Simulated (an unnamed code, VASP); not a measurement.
**One calculation of CdS2, two programs**

```xyz
6
Lattice="3.4707 -2.2009 0.0000 3.4707 2.2009 0.0000 -0.6365 0.0000 9.2661" Properties=species:S:1:pos:R:3 pbc="T T T"
Cd    3.3115   -1.8725    2.3165
Cd    2.9933    1.8725    6.9496
S     1.9714    0.6661    0.9299
S     4.6517    0.6661    3.7032
S     4.3335   -0.6661    8.3363
S     1.6531   -0.6661    5.5629
```

Alike in both runs: functional PBE; k mesh 6 × 6 × 2; occupations gaussian, width 0.1 eV; no spin polarisation.

The unnamed code relaxed the structure, and its values are those at the end. VASP's run is a single point on that final structure, the one shown.

|  | VASP | unnamed code |
| --- | --- | --- |
| version | VASP 6.6.1 | unnamed code |
| potentials or method | VASP PAW PBE potentials, release 64 (Cd, S) | scalar-relativistic, plane waves, PAW |
| plane-wave cutoff (eV) | 520 | 420 |
| valence electrons in the cell | 48 | 64 |

The unnamed code gave:

| Item | Value |
| --- | --- |
| gap on the k mesh at the Fermi level (eV) | 0.59 |
| least direct gap on the mesh (eV) | 0.95 |
| pressure (GPa) | 0.1 |
| rms of the force components (eV/Å) | 0.007 |

Q: What did VASP give for the same quantities?

A: gap on the k mesh at the Fermi level (eV): 0.62; least direct gap on the mesh (eV): 0.97; pressure (GPa): 0.1; rms of the force components (eV/Å): 0.053.

With one functional, cell and mesh, what is left measures potentials, basis and numerics. The two sets of potentials don't hold the same shells in valence.

A k mesh can miss the band edges. As with any semilocal functional, this PBE gap is likely too small.
